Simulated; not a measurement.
LaBi3 on several prototypes, a ranking of structure types by relaxed energy

Program: the program's Python interface.

`prototypes_labi3.py`:
```python
# -*- coding: utf-8 -*-
"""Structural preference of LaBi3 among simple prototypes."""

import dft as az
import numpy as np
import spglib


def cu3au(first, second, a):
    return (
        az.Lattice.cubic(a)
        .space_group(221)
        .atom(first, [0, 0, 0])
        .atom(second, [0, 0.5, 0.5])
    )


def fe3al(A, B, a):
    return (
        az.Lattice.fcc(a)
        .space_group(225)
        .atom(A, [0, 0, 0])
        .atom(B, [0.5, 0.5, 0.5])
        .atom(B, [0.25, 0.25, 0.25])
        .primitive()
    )


def reo3(a_site, b_site, a):
    return (
        az.Lattice.cubic(a)
        .space_group(221)
        .atom(a_site, [0, 0, 0])
        .atom(b_site, [0.5, 0, 0])
    )


def run_phase(name, crystal):
    calc = (
        crystal.calculation()
        .basis(750, density_ratio=4)
        .functional(az.Functional.R2SCAN)
        .scf(tolerance=1e-05, max_iterations=100)
        .accuracy("low")
        .kpoints(spacing=0.3)
        .occupations("fermi_dirac", width=0.05)
        .stress()
        .band_table()
    )
    calc = calc.relax(force_tolerance=0.03, cell=True)
    return calc.run(threads=1)


def pressure_gpa(outcome):
    return float(np.trace(outcome.report["stress_gpa"]) / 3)


def space_group(outcome):
    sites = outcome.report["lattice"]["sites"]
    kinds = sorted({site["symbol"] for site in sites})
    cell = (outcome.lattice.cell_ang, [site["position_frac"] for site in sites], [kinds.index(site["symbol"]) for site in sites])
    return spglib.get_spacegroup(cell, symprec=0.01)

# a is a first guess in angstrom
phases = {}
phases["Cu3Au"] = cu3au("La", "Bi", 5.01)
phases["Fe3Al"] = fe3al("La", "Bi", 7.96)
phases["ReO3"] = reo3("La", "Bi", 5.47)

done = {name: run_phase(name, crystal) for name, crystal in phases.items()}

energy = {name: o.report["energy_sigma0_ev"] / len(o.lattice.sites) for name, o in done.items()}
lowest = min(energy.values())
rows = [(name, len(o.lattice.sites), 1000 * (energy[name] - lowest), pressure_gpa(o), space_group(o)) for name, o in done.items()]
rows.sort(key=lambda row: row[2])
print("     phase       atoms  dE (meV/atom)     P (GPa)  space group")
for row in rows:
    print(f"{str(row[0]):>10}  {row[1]:10d}  {row[2]:13.1f}  {row[3]:10.2f}  {str(row[4]):>11}")
print("lowest in energy:", rows[0][0])
```

```console
$ python prototypes_labi3.py
DeckWarning: scf.convergence.dr2_threshold = 1e-5 eV is looser than this run's default, which is 1e-7 eV or tighter. The error in the forces grows as the threshold's square root, so leave the key out unless less accurate forces are enough
DeckWarning: relax.cell: scf.convergence.dr2_threshold = 1e-5 eV is looser than the 4e-10 eV advised for a relaxation that steers and ends on the stress (1e-10 eV for each atom of the cell: 4). What an SCF threshold leaves in a stress goes as its square root, and in the free energy as the threshold itself, and one [...]
     phase       atoms  dE (meV/atom)     P (GPa)  space group
     Cu3Au           4            0.0        0.02  Pm-3m (221)
     Fe3Al           4          263.6       -0.03  Fm-3m (225)
      ReO3           4         1127.0        0.01  Pm-3m (221)
lowest in energy: Cu3Au
```
(Warnings from the package without file and line, shortened.)

Notes:
- These settings explore the input space; cutoff and mesh may be short of convergence.
- For the metals among these phases the mesh is modest: differences between phases can be off by up to 40 meV an atom.
- Pressure is positive in compression.
- Spin-orbit coupling, which matters for elements this heavy, is left out.
- The cells are built on prototypes, so most aren't the phase found in nature. Rows bear the name of their start, and a relaxation keeps or raises the symmetry. Differences under about 40 meV an atom lie within the error of mesh and functional.
- Wall time of the script: 2.3 min on 1 thread of Arm Neoverse V2, on a shared host, peak memory 1.1 GiB.

(A comment or docstring line of the script was reworded after the run, the code is as it ran; lines on the test bed's own set-up are left out of the output.)
